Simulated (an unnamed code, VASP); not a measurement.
# H2Pb: VASP beside the unnamed code

Aim: how closely do two programs agree when they are given the same cell, functional and k mesh? The cell is generated by rule, not measured, and may not be a known phase. The two relaxations start from unlike cells of this crystal (the structure described is the unnamed code's start), so only their ends are compared.

Calculated with the unnamed code; plane waves, with VASP 6.6.1 beside it; PBEsol.

The structure was built from a prototype and need not be the compound's stable phase.

**1. The structure**

It takes space group P4_32_12 (No. 96, tetragonal). Conventional cell: a = 4.954 Å, b = 4.954 Å, c = 7.519 Å, α = 90.00°, β = 90.00°, γ = 90.00°. Nearest to Pb lie 4 H at 1.93 to 2.25 Å. H has 2 Pb at 1.93 to 2.25 Å nearest. Farther neighbours are not listed.

**2. The unnamed code: relaxation of cell and atoms, PBEsol**

The unnamed code runs on its default PAW (the set named soft_2) files.

The relaxed volume is the usual yardstick between codes: in a stiff, nearly cubic crystal its relative difference is about their pressure difference at one cell divided by the bulk modulus.

File input.yaml:

```yaml
crystal:
  lattice:
    - [4.9543492694, 0.0, 0.0]
    - [0.0, 4.9543492694, 0.0]
    - [0.0, 0.0, 7.518767831]
  atoms:
    - { symbol: Pb, position: [-0.0001164115, 0.0001164115, 0.0] }
    - { symbol: Pb, position: [0.0001164115, -0.0001164115, 0.5] }
    - { symbol: Pb, position: [0.5001164115, 0.5001164115, 0.25] }
    - { symbol: Pb, position: [0.4998835885, 0.4998835885, 0.75] }
    - { symbol: H, position: [0.3212428782, 0.309408636, 0.0595956901] }
    - { symbol: H, position: [0.309408636, 0.3212428782, 0.4404043099] }
    - { symbol: H, position: [0.690591364, 0.6787571218, -0.0595956901] }
    - { symbol: H, position: [0.6787571218, 0.690591364, 0.5595956901] }
    - { symbol: H, position: [0.809408636, 0.1787571218, 0.3095956901] }
    - { symbol: H, position: [0.8212428782, 0.190591364, 0.6904043099] }
    - { symbol: H, position: [0.1787571218, 0.809408636, 0.1904043099] }
    - { symbol: H, position: [0.190591364, 0.8212428782, 0.8095956901] }
kpoints:
  mp_grid: { grid: [6, 6, 4] }
hamiltonian:
  xc: pbesol
scf:
  occupations: { method: methfessel_paxton, width: 0.15 }
output:
  forces: true
  stress: true
  eigenvalues: true
relax:
  adjacent_minimum: "off"
  f_tol: 0.002
  max_steps: 120
  cell: { stress_tol: 0.03 }
```

The run is started by

```bash
$ dft run input.yaml --threads 8 --pin off --max-ram 14336MiB --backend cpu --events-out ev --progress --plain --runs-dir out
```

Numbers of over 12 decimals in the logs are rounded to 6 here.

Output:

```text
Engine: dft, aarch64-unknown-linux-gnu
Pseudopotentials: kind: paw
Pseudopotential: Pb, paw, valence charge 14, recommended cutoff 420 eV (normal), Pb.paw
Pseudopotential: H, paw, valence charge 1, recommended cutoff 420 eV (normal), H.paw
Functional definition: PBEsol
  exchange = pbesol_x
  correlation = pbesol_c
Crystal: 12 atoms, lattice volume = 184.552 Å³
Basis set: ecut = 420 eV, 3613 PW (Γ), exchange–correlation on 72×72×108 points (8 copies of the dense FFT grid, shifted against one another)
Bands: 44, of which v1, the nominal top of the filled ones, is band 32 counted from 1 (31 counted from 0)
Symmetry: 8 space group operations
Space group: P43212 (ITA 96), of the structure as read, at distance tolerance 5.7e-5 Å
k-points: 30 of 144 (time reversal used)
Non-local potential: Pb, projectors of the file, l = 0: 2, l = 1: 2, l = 2: 2, l = 3: 2
Non-local potential: H, projectors of the file, l = 0: 2, l = 1: 1
PAW form: soft (Blöchl's): semilocal exchange-correlation on the pseudo side does not see the compensation charge
PAW frozen core: Pb, regenerated for the run's functional, and the local potential with it (the file was generated under x = pbe(κ = 0.804, μ = 0.219515), c = pbe(β = 0.066725))
PAW one-centre angular grid: Pb, 590 points (default); XC on 64 Gauss nodes
PAW one-centre angular grid: H, 110 points (default); XC on 64 Gauss nodes
Initial density: superposition of atomic densities (neutral atoms: chi_scale 0, normalization atom), corrected by the library's trained network
Initial wavefunctions: pseudopotential atomic-orbital guess
Functional: x = pbesol(κ = 0.804, μ = 0.123457), c = pbesol(β = 0.046)
SCF iter   1: F=—  HF=-47140.140849 eV  |F-HF|=—  |Δ(HF+E_count)|=         —  Δρ=7.46e-3  dr2=9.41e-2  ethr=1.77e-3  ⟨swp⟩=9.3  Hψ=7038  notcnv=0
preconditioner: auto → Kerker (q_TF=auto, 2.287 Å⁻¹)  [metal: Δε(μ)=0.075 eV  Ē_g=16.322 eV  σ=0.150 eV  W_gap=0.38  n_scr=36 (ndim 8)  ℏωp=21.9 eV  f_vac=0.004  D(μ)=0.33/eV (n_scr^D=0)]
SCF iter   2: F=—  HF=-47140.118982 eV  |F-HF|=—  |Δ(HF+E_count)|=   2.19e-2  S|Δr|=    0.00e0  Δρ=3.67e-3  dr2=2.62e-2  ethr=1.47e-4  ⟨swp⟩=1.1  Hψ=1565  notcnv=0
SCF iter   3: F=—  HF=-47140.110724 eV  |F-HF|=—  |Δ(HF+E_count)|=   8.26e-3  S|Δr|=    0.00e0  Δρ=4.58e-4  dr2=4.43e-4  ethr=4.10e-5  ⟨swp⟩=2.2  Hψ=1465  notcnv=0
SCF iter   4: F=—  HF=-47140.110893 eV  |F-HF|=—  |Δ(HF+E_count)|=   1.69e-4  S|Δr|=    0.00e0  Δρ=1.07e-4  dr2=2.76e-5  ethr=6.92e-7  ⟨swp⟩=2.9  Hψ=2383  notcnv=0
SCF iter   5: F=—  HF=-47140.110996 eV  |F-HF|=—  |Δ(HF+E_count)|=   1.03e-4  S|Δr|=    0.00e0  Δρ=3.67e-5  dr2=4.58e-6  ethr=4.31e-8  ⟨swp⟩=2.0  Hψ=1532  notcnv=0
SCF iter   6: F=—  HF=-47140.110998 eV  |F-HF|=—  |Δ(HF+E_count)|=   2.65e-6  S|Δr|=    0.00e0  Δρ=1.12e-5  dr2=4.63e-7  ethr=7.15e-9  ⟨swp⟩=2.0  Hψ=1539  notcnv=0
SCF iter   7: F=-47140.110999 eV  HF=-47140.110999 eV  |F-HF|=1.10e-8  |Δ(HF+E_count)|=   2.00e-7  S|Δr|=    0.00e0  Δρ=3.76e-6  dr2=3.63e-8  ethr=1.56e-10  ⟨swp⟩=12.3  Hψ=6873  notcnv=0
SCF 1 converged in 7 iterations: F = -47140.110999 eV  dr2 = 3.63e-8
  greatest PAW one-centre occupation: 0.980 electrons in one spin orbital (limit 2), on the Pb atom at site 3 (counted from 0), in its partial waves of l = 2
relax step   1: F+E_penalty+E_count = -47140.11099869 eV  Δ(F+E_penalty+E_count) = +0.000e0 eV  max|allowed force component| = 4.624e-1 eV/Å  Δτ_max = 0.0000 Å  P = +2.650 GPa  Ω = 184.552 Å³  (7 SCF iters, dr2 threshold 1.00e-7 eV, accepted)
[...]
relax step  10: F+E_penalty+E_count = -47140.64780518 eV  Δ(F+E_penalty+E_count) = +7.033e-5 eV  max|allowed force component| = 8.174e-4 eV/Å  Δτ_max = 0.0030 Å  P = -0.003 GPa  Ω = 191.793 Å³  energy of the carried Pulay correction = -1.117e-4 eV  (5 SCF iters, dr2 threshold 6.47e-9 eV, accepted)
[...]
relax step  11: F+E_penalty+E_count = -47140.64792135 eV  Δ(F+E_penalty+E_count) = -1.162e-4 eV  max|allowed force component| = 8.185e-4 eV/Å  Δτ_max = 0.0000 Å  P = -0.003 GPa  Ω = 191.793 Å³  stress off target by 2.93e-3 GPa  SCF on the basis re-selected at this cell (its energy is not comparable with the rows above)  (4 SCF iters)
basis re-selected at this cell: Δ(F+E_penalty+E_count) = -1.162e-4 eV, ΔP = +0.000 GPa vs the last step (what re-selecting the basis moved, of the pressure what is left beyond the Pulay correction that the steps carried, after the strain that the cell walked since its last selection, with what the two solves' SCF thresholds leave and, on support functions, any second-order correction that the steps lacked; it is no m [...]
SCF converged after 4 iterations
Stability not checked: this state was not tested for a lower state beside it, because cold or Methfessel-Paxton smearing, or corrected tetrahedra, fill the levels in a way that the test cannot read (fill_not_monotonic; see scf.lower_state_search)
Free energy (F): -47140.647921 eV
Harris-Foulkes:  -47140.647921 eV  (|F-HF|=2.91e-11)
Internal energy: -47140.647922 eV  (E = F + TS)
E sigma→0 (E₀):  -47140.647921 eV
Entropy (-TS):   0.000000 eV (0.000 meV/atom)
Fermi energy:    6.157581 eV
Step filling:    the computed levels leave a gap of 1.0511 eV = 7.0 smearing widths at the electron count; against every level under it full and every level over it empty, smearing changes F+E_penalty+E_count by +7.28e-6 meV and its σ→0 estimate by -3.93e-5 meV
--- Per-component energies (eV) ---
  E_band       = -405.821644
  E_kinetic    = 1257.075882
  E_local      = -5154.382462  (includes V_loc(G=0)·N_el)
  E_nonlocal   = 1418.518797
  E_hartree    = 2018.358864
  E_xc         = -942.637334
  E_vxc        = -617.569021  (∫ρ·V_xc dr)
  E_paw        = -41026.393687  (= ΣΔE_a)
  E_vpaw       = -1346.174184  (= ΣTr[D̂ρ^β])
  E_aug_tail   = -0.008470  (compensation charges beyond the density's cutoff)
  E_ewald      = -4711.427977
  E_core_change = 0.248466  (= ΣΔE_core)
  E_smearing   = 0.000000  (= −TS)
  E_closure    = 0.000000  (closes the sum)
  Σ components = -47140.647921   (vs F -47140.647921, Δ=0.00e0)
--- Forces (eV/Å), atoms counted from 1 ---
  atom   1  Pb     0.00081853    -0.00081853    -0.00000000
  atom   2  Pb    -0.00081853     0.00081853    -0.00000000
  atom   3  Pb    -0.00081853    -0.00081853     0.00000000
  atom   4  Pb     0.00081853     0.00081853     0.00000000
  atom   5  H      0.00051759     0.00048091     0.00016067
  atom   6  H      0.00048091     0.00051759    -0.00016067
  atom   7  H     -0.00048091    -0.00051759    -0.00016067
  atom   8  H     -0.00051759    -0.00048091     0.00016067
  atom   9  H      0.00048091    -0.00051759     0.00016067
  atom  10  H      0.00051759    -0.00048091    -0.00016067
  atom  11  H     -0.00051759     0.00048091    -0.00016067
  atom  12  H     -0.00048091     0.00051759     0.00016067
  max |Σ_I F_I| component: 1.38e-17 eV/Å
--- Stress (GPa, compression-positive) ---
       -0.002932       0.000000       0.000000
        0.000000      -0.002932      -0.000000
        0.000000      -0.000000      -0.001650
  P = ⅓ Tr σ = -0.0025 GPa (-0.025 kbar)
--- Band table (eV; the first three rows and the last of 30) ---
  k-point 0: bands = [... 28 lower, 3.3614, 3.3614, 4.1177, 5.5310, 7.1206, 8.5650, 8.5650, 8.7700, ... 8 higher]
  k-point 1: bands = [... 28 lower, 2.7200, 3.7242, 4.4224, 5.6393, 7.4204, 8.0666, 8.8660, 8.8938, ... 8 higher]
  k-point 2: bands = [... 28 lower, 2.9754, 2.9754, 5.4251, 5.4251, 7.9439, 7.9439, 8.2843, 8.2843, ... 8 higher]
  k-point 29: bands = [... 28 lower, 3.5843, 3.5843, 3.5843, 3.5843, 7.4172, 7.4172, 7.4172, 7.4172, ... 8 higher]
--- Relaxed structure (9 steps of the walk, 9 accepted, 2 SCFs on fresh bases) ---
  F+E_penalty+E_count = -47140.64792135 eV   max|allowed force component| = 8.185e-4 eV/Å   (the final SCF, on the basis selected at the relaxed cell)
  cell:  # Å, volume = 191.7928 Å³
    - [4.874283, 0.0, 0.0]
    - [0.0, 4.874283, 0]
    - [0.0, 0, 8.072553]
  atoms:
    - { symbol: Pb, position: [-0.00128926, 0.00128926, 0] }
    - { symbol: Pb, position: [0.00128926, -0.00128926, 0.5] }
    - { symbol: Pb, position: [0.501289, 0.501289, 0.25] }
    - { symbol: Pb, position: [0.498711, 0.498711, 0.75] }
    - { symbol: H, position: [0.361291, 0.231900, 0.090389] }
    - { symbol: H, position: [0.231900, 0.361291, 0.409611] }
    - { symbol: H, position: [0.768100, 0.638709, -0.090389] }
    - { symbol: H, position: [0.638709, 0.768100, 0.590389] }
    - { symbol: H, position: [0.731900, 0.138709, 0.340389] }
    - { symbol: H, position: [0.861291, 0.268100, 0.659611] }
    - { symbol: H, position: [0.138709, 0.731900, 0.159611] }
    - { symbol: H, position: [0.268100, 0.861291, 0.840389] }
```

It took 39 s on 8 threads of Arm Neoverse V1, shared host.

[end of part 1 of 2]

[Lines on the potential files, build, host, timing and source positions are cut from VASP's logs without a mark.]

[Logs are printed without paths, hosts, clocks, repeated set-up lines and the standing remarks that a program may print on its own settings, such as how far it seeks lower states.]

[Hosts, paths, dates, database ids (printed as entryN), source tags and the programs' standing remarks are cut or masked in the printed files.]

[VASP runs that did not converge can be left out without a line of their own.]
